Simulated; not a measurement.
The calculation used DFT PBE, scalar-relativistic, plane waves, PAW. Settings: cutoff 420 eV, Γ-centred meshes spaced at most about 0.3 Å⁻¹, and about 0.25 Å⁻¹ or finer for metals (2π included), Gaussian smearing. No spin polarisation in the final relaxations.

Temperature and zero-point effects are left out.

Two relaxed structures of Tl2SiI2:

A.

```cif
data_structure
_symmetry_space_group_name_H-M 'P4/mmm'
_symmetry_Int_Tables_number 123
_cell_length_a 5.4670
_cell_length_b 5.4670
_cell_length_c 8.9467
_cell_angle_alpha 90.000
_cell_angle_beta 90.000
_cell_angle_gamma 90.000
_cell_volume 267.39
loop_
_atom_site_label
_atom_site_type_symbol
_atom_site_symmetry_multiplicity
_atom_site_Wyckoff_symbol
_atom_site_fract_x
_atom_site_fract_y
_atom_site_fract_z
_atom_site_occupancy
Tl1 Tl 2 f 0.50000 0.00000 0.00000 1
Si1 Si 1 a 0.00000 0.00000 0.00000 1
I1 I 2 h 0.50000 0.50000 0.23333 1
```

B.

```cif
data_structure
_symmetry_space_group_name_H-M 'P6/mmm'
_symmetry_Int_Tables_number 191
_cell_length_a 5.8464
_cell_length_b 5.8464
_cell_length_c 6.6974
_cell_angle_alpha 90.000
_cell_angle_beta 90.000
_cell_angle_gamma 120.000
_cell_volume 198.25
loop_
_atom_site_label
_atom_site_type_symbol
_atom_site_symmetry_multiplicity
_atom_site_Wyckoff_symbol
_atom_site_fract_x
_atom_site_fract_y
_atom_site_fract_z
_atom_site_occupancy
Tl1 Tl 2 d 0.33333 0.66667 0.50000 1
Si1 Si 1 a 0.00000 0.00000 0.00000 1
I1 I 2 c 0.33333 0.66667 0.00000 1
```

**Question.** Which would you expect to be lower, and how large is the difference?

**Answer.** A is lower, by 0.33 eV/atom. A has space group P4/mmm (No. 123), 53.5 Å³/atom and no gap on its mesh; B has space group P6/mmm (No. 191), 39.6 Å³/atom and no gap. Counting I or Si atoms around Tl (for each partner element, those within 1.25 times its shortest distance or 1.15 times the sum of covalent radii, where it is the nearest in units of that sum or under 1.3; a plus sign parts groups by distance over the sum of covalent radii), A has Tl 2+4 and B has Tl 2. Even the lower one lies +0.10 eV/atom against the reference forms of the elements (uncorrected), so neither is stable at this level. In A, Tl has 2 Si at 2.73 Å and 4 I at 3.44 Å; around Si lie 4 Tl at 2.73 Å; I has 4 Tl at 3.44 Å. In B, Tl has 2 I at 3.35 Å and 3 Tl at 3.38 Å; around Si lie 6 I at 3.38 Å; around I lie 2 Tl at 3.35 Å, 3 I at 3.38 Å and 3 Si at 3.38 Å. Both come from invented guesses. A third cell relaxed alike, in I4/mmm, lies 67 meV/atom below the lower of the two.

Weakly bound directions are ill-defined at this level, which has no dispersion term (P4/mmm), and this can change margins and order among such cells. These runs have no spin–orbit coupling, which can matter for I and Tl. Cells relaxed within their symmetry can be saddle points.

Cost: 3 of the runs behind this (PBE cell relaxation; inputs of 5 atoms) took 79 s to 12 min of wall time each, on one thread of Arm Neoverse V1. Launch command: `dft run input.yaml --threads 1 --pin off --max-ram 2560MiB --backend cpu --events-out ev --progress --plain --runs-dir out`. The hosts were shared with other jobs. The program was a development build.
